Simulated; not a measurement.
Level of theory: DFT PBE, scalar-relativistic, plane waves, PAW. Settings: cutoff 420 eV, Γ-centred meshes spaced at most about 0.3 Å⁻¹, and about 0.25 Å⁻¹ or finer for metals (2π included), Gaussian smearing. No spin polarisation.

These are static total energies at zero pressure.

Question: Which of these relaxed structures of Cu5SnO2 is the lowest in energy?
A. Space group P4/mmm (No. 123), tetragonal, a = 4.316 Å, c = 6.367 Å. Around Cu on a site of symmetry 2mm lie 1 O at 2.00 Å, 3 Cu at 2.37–2.46 Å and 2 Sn at 2.94 Å; around Cu on a site of symmetry 4/mmm lie 8 Cu at 2.46 Å; Sn is surrounded by 4 O at 2.16 Å and 8 Cu at 2.94 Å; O is surrounded by 2 Cu at 2.00 Å and 2 Sn at 2.16 Å.
B. Space group P-3m1 (No. 164), trigonal, a = 3.119 Å, c = 13.387 Å. Cu on a site of symmetry 3m has 1 O at 2.16 Å and 3 Cu at 2.46 Å; Cu on a second site of symmetry 3m is surrounded by 6 Cu at 2.46–2.48 Å; Sn is surrounded by 6 O at 2.14 Å and 6 Sn at 3.12 Å; O is surrounded by 3 Sn at 2.14 Å and 1 Cu at 2.16 Å; 1 more site not described.
C. Space group I4/mmm (No. 139), tetragonal, a = 3.774 Å, c = 15.291 Å. Cu on a site of symmetry 2mm has 2 O at 1.97 Å, 4 Cu at 2.67 Å, 2 Cu at 2.91 Å and 2 Sn at 2.91 Å; Cu on a site of symmetry 4/mmm is surrounded by 4 Sn at 2.67 Å, 2 O at 2.78 Å and 8 Cu at 2.91 Å; Sn is surrounded by 4 Cu at 2.67 Å and 8 Cu at 2.91 Å; O is surrounded by 4 Cu at 1.97 Å and 1 Cu at 2.78 Å.

Answer: B. The next of these, C, lies 79 meV/atom higher. Counting Cu or Sn atoms around O (for each partner element, those within 1.25 times its shortest distance or 1.15 times the sum of covalent radii, where it is the nearest in units of that sum or under 1.3): B has O 4; C has O 4; A has O 4. All come from invented guesses.

The k mesh leaves some 4 meV/atom of noise in the energy of each metallic cell. In P-3m1, I4/mmm, P4/mmm an odd number of electrons in the primitive cell allows no gap without spin; a larger cell or a magnetic state could open one. A magnetic state wasn't ruled out in cells without spin, among them P-3m1, I4/mmm, P4/mmm. No Hubbard U is applied to the 3d shell of Cu. Cells relaxed within their symmetry can be saddle points. Some candidate types were left out of the draw beforehand, so a known form may be missing.
